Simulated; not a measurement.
Structure: zincblende CsH, at its r2SCAN minimum. It is cubic, F-43m (No. 216); a = 6.990 Å in the conventional setting, 42.70 Å³ an atom. Cs is surrounded by 4 H at 3.03 Å; H is surrounded by 4 Cs at 3.03 Å.

```cif
data_structure
_symmetry_space_group_name_H-M 'P 1'
_symmetry_Int_Tables_number 1
_cell_length_a 4.9429
_cell_length_b 4.9429
_cell_length_c 4.9429
_cell_angle_alpha 60.000
_cell_angle_beta 60.000
_cell_angle_gamma 60.000
_cell_volume 85.40
loop_
_atom_site_label
_atom_site_type_symbol
_atom_site_fract_x
_atom_site_fract_y
_atom_site_fract_z
_atom_site_occupancy
Cs1 Cs 0.00000 0.00000 0.00000 1
H1 H 0.25000 0.25000 0.25000 1
```

5 runs of a plane-wave code on this cell differ in the functional (and in the settings that go with it). Levels are in eV from each run's valence top; v1 is the last filled band, c1 the first empty one.

Run A, mean stress 0.0 GPa (compression positive):
```
point     v4     v3     v2     v1    c1    c2
    Γ  -8.06  -8.06  -8.06  -1.01  4.43  5.57
    X  -8.45  -8.19  -8.19  -0.04  3.14  4.66
    U  -8.39  -8.28  -8.16  -0.03  3.63  4.54
```

Run B, mean stress -0.8 GPa (compression positive):
```
point     v4     v3     v2     v1    c1    c2
    Γ  -7.80  -7.80  -7.80  -1.19  3.94  4.90
    X  -8.20  -7.93  -7.93  -0.04  2.56  4.04
    U  -8.13  -8.02  -7.90  -0.03  3.06  3.91
```

Run C, mean stress 0.0 GPa (compression positive):
```
point     v4     v3     v2     v1    c1    c2
    Γ  -8.47  -8.47  -8.47  -1.12  6.86  8.01
    X  -8.92  -8.61  -8.61  -0.03  5.52  7.08
    U  -8.85  -8.70  -8.58  -0.03  6.04  6.96
```

Run D, mean stress 0.0 GPa (compression positive):
```
point     v4     v3     v2     v1    c1    c2
    Γ  -8.23  -8.23  -8.23  -1.10  5.84  6.91
    X  -8.66  -8.36  -8.36  -0.03  4.52  6.04
    U  -8.59  -8.46  -8.34  -0.03  5.03  5.92
```

Run E, mean stress 0.0 GPa (compression positive):
```
point     v4     v3     v2     v1    c1    c2
    Γ  -7.79  -7.79  -7.79  -1.06  4.16  5.08
    X  -8.18  -7.92  -7.92  -0.04  2.87  4.33
    U  -8.11  -8.01  -7.90  -0.03  3.36  4.21
```

Question: Match the runs to LDA, PBE, r2SCAN, DDH-PBE0, PBE0.

Answer: A is r2SCAN, B is LDA, C is DDH-PBE0, D is PBE0, E is PBE. In order of the gap: LDA 2.56, PBE 2.87, r2SCAN 3.14, PBE0 4.52, DDH-PBE0 5.52 eV.

Spin-unpolarised throughout. Whether this structure exists isn't addressed.

The runs are scalar-relativistic, without spin-orbit coupling.

The stress of a hybrid is loosely converged in these runs.

The meshes of the hybrids are coarse, so their gaps aren't converged to the digits shown.

Time and hardware: 8 timed runs behind this (inputs of 2 atoms) needed 1.4 to 43 s of wall time each (median 5.1 s), on 2 threads of Arm Neoverse V1. For example: LDA single point, 1.4 s; PBE band structure, 2.6 s; r2SCAN single point, 3.6 s; r2SCAN relaxation, 4.8 s; PBE relaxation, 5.4 s; PBE0 single point, 34 s. Launch command: `dft run input.yaml --threads 2 --pin off --max-ram 2211MiB --backend cpu --events-out ev --progress --plain --runs-dir out`. Each time covers all that its run computed. The hosts were shared, and the program was a development build.
